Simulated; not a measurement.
Theory: DFT PBE, scalar-relativistic, plane waves, PAW. Settings: cutoff 420 eV, Γ-centred meshes spaced at most about 0.3 Å⁻¹, and about 0.25 Å⁻¹ or finer for metals (2π included), Gaussian smearing. Spin is collinear in cells that carry moments; the others ran without spin or lost their moments.

These are static total energies at zero pressure.

Question: Order these relaxed structures of Rb2ZrH4 by energy, lowest first, with the energy over the lowest of them.
1.
(parallel moments up to 0.3 μB)
```cif
data_structure
_symmetry_space_group_name_H-M 'I4/mmm'
_symmetry_Int_Tables_number 139
_cell_length_a 4.1593
_cell_length_b 4.1593
_cell_length_c 15.3033
_cell_angle_alpha 90.000
_cell_angle_beta 90.000
_cell_angle_gamma 90.000
_cell_volume 264.74
loop_
_atom_site_label
_atom_site_type_symbol
_atom_site_symmetry_multiplicity
_atom_site_Wyckoff_symbol
_atom_site_fract_x
_atom_site_fract_y
_atom_site_fract_z
_atom_site_occupancy
Rb1 Rb 4 e 0.50000 0.50000 0.15370 1
Zr1 Zr 2 a 0.00000 0.00000 0.00000 1
H1 H 4 e 0.50000 0.50000 0.36280 1
H2 H 4 c 0.00000 0.50000 0.00000 1
```

2.
(no moments)
```cif
data_structure
_symmetry_space_group_name_H-M 'R-3m:H'
_symmetry_Int_Tables_number 166
_cell_length_a 3.7109
_cell_length_b 3.7109
_cell_length_c 34.9696
_cell_angle_alpha 90.000
_cell_angle_beta 90.000
_cell_angle_gamma 120.000
_cell_volume 417.04
loop_
_atom_site_label
_atom_site_type_symbol
_atom_site_symmetry_multiplicity
_atom_site_Wyckoff_symbol
_atom_site_fract_x
_atom_site_fract_y
_atom_site_fract_z
_atom_site_occupancy
Rb1 Rb 6 c 0.00000 0.00000 0.76534 1
Zr1 Zr 3 a 0.00000 0.00000 0.00000 1
H1 H 6 c 0.00000 0.00000 0.94268 1
H2 H 6 c 0.66667 0.33333 0.99185 1
```

Answer: 2 (0 meV/atom), 1 (30 meV/atom). Forms: cell 2 R-3m; cell 1 K2NiF4 type, I4/mmm. Counting H atoms around Rb and Zr (those within 1.25 times the shortest such distance or 1.15 times the sum of covalent radii): cell 2 has Rb 3, Zr 8; cell 1 has Rb 9, Zr 6. Both come from invented guesses.

With hydrogen, zero-point motion can shift such differences by 10 meV/atom or more. The magnetic state reached may not be the lowest. Cells relaxed within their symmetry can be saddle points. Some candidate types were left out of the draw beforehand, so a known form may be missing.
